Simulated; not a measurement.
# BaO (rocksalt): zero-pressure volume and bulk modulus with PBE + D3(BJ)

Aim: take the cell of BaO (rocksalt) to zero pressure with PBE + D3(BJ), then fit an equation of state.

Program: an electronic-structure code. Level of theory: DFT PBE + D3(BJ), scalar-relativistic, plane waves, PAW. These are calculated values, not measurements.

### Step 1. The system as given

It takes space group Fm-3m (No. 225, cubic). Conventional cell: a = 5.500 Å, b = 5.500 Å, c = 5.500 Å, α = 90.00°, β = 90.00°, γ = 90.00°. Ba (site symmetry m-3m) has 6 O at 2.75 Å in its first shell of neighbours. O (site symmetry m-3m) is surrounded by 6 Ba at 2.75 Å.

Structure file:

```
Ba O
1.0
     0.00000    2.75000    2.75000
     2.75000    0.00000    2.75000
     2.75000    2.75000    0.00000
Ba O
1 1
Direct
  0.50000 0.50000 0.50000
  0.00000 0.00000 0.00000
```

At PBE, an earlier run found 3.02 GPa for this cell of 20.797 Å³/atom (8×8×8 mesh), mesh gap 1.97 eV. The cell is compressed at this level.

### Step 2. At the given cell

input.yaml

```yaml
crystal:
  lattice:
    - [0.0, 2.7500011019, 2.7500011019]
    - [2.7500011019, 0.0, 2.7500011019]
    - [2.7500011019, 2.7500011019, 0.0]
  atoms:
    - { symbol: Ba, position: [0.5, 0.5, 0.5] }
    - { symbol: O, position: [0.0, 0.0, 0.0] }
basis:
  ecutwfc: 420
  ecutrho_ratio: 4
kpoints:
  mp_grid: { grid: [8, 8, 8] }
hamiltonian:
  xc: pbe
  dispersion: d3bj
scf:
  occupations: { method: gaussian, width: 0.05 }
output:
  forces: true
  stress: true
  eigenvalues: true
```

On the command line:

```sh
dft run input.yaml --threads 4 --pin off --max-ram 8192MiB --backend cpu --events-out ev --progress --plain --runs-dir out
```

The runs that follow: A step to a new volume; A step to a new volume; Volume × 0.98 of the new zero; Volume × 1.02 of the new zero; Volume × 0.96 of the new zero; Volume × 1.04 of the new zero.

**Question.** What will these runs give? Wanted: V0; B0; gap on the mesh; dispersion energy.

**Answer**, as computed:

| quantity | value |
| --- | --- |
| V0 | 21.122 Å³/atom |
| B0 | 74 GPa |
| gap on the mesh | 2.02 eV |
| dispersion energy | -228 meV/atom |
| time in all | 4.2 s |

**Reading.** PBE + D3(BJ) puts the minimum at 21.12 Å³/atom, +1.6 % from the cell given, which stood at 3.0 GPa under PBE, with a bulk modulus of 74 GPa. A measured lattice constant a of BaO is 5.539 Å (a printed reference work, textbook); the calculated 5.528 Å misses it by -0.2 %. The calculation is for 0 K without zero-point motion.

**Sources of the measured values.**

From a printed reference work, textbook, for a bulk crystal of BaO: lattice constant a 5.539 Å.

Run times: 8 of the runs behind this (inputs of 2 atoms) took 0.57 to 1.1 s of wall time each (median 0.58 s), on 4 threads of Arm Neoverse V1. Of these: PBE single point, 1.1 s. The hosts were shared, so the times are rough. The program was a development build.
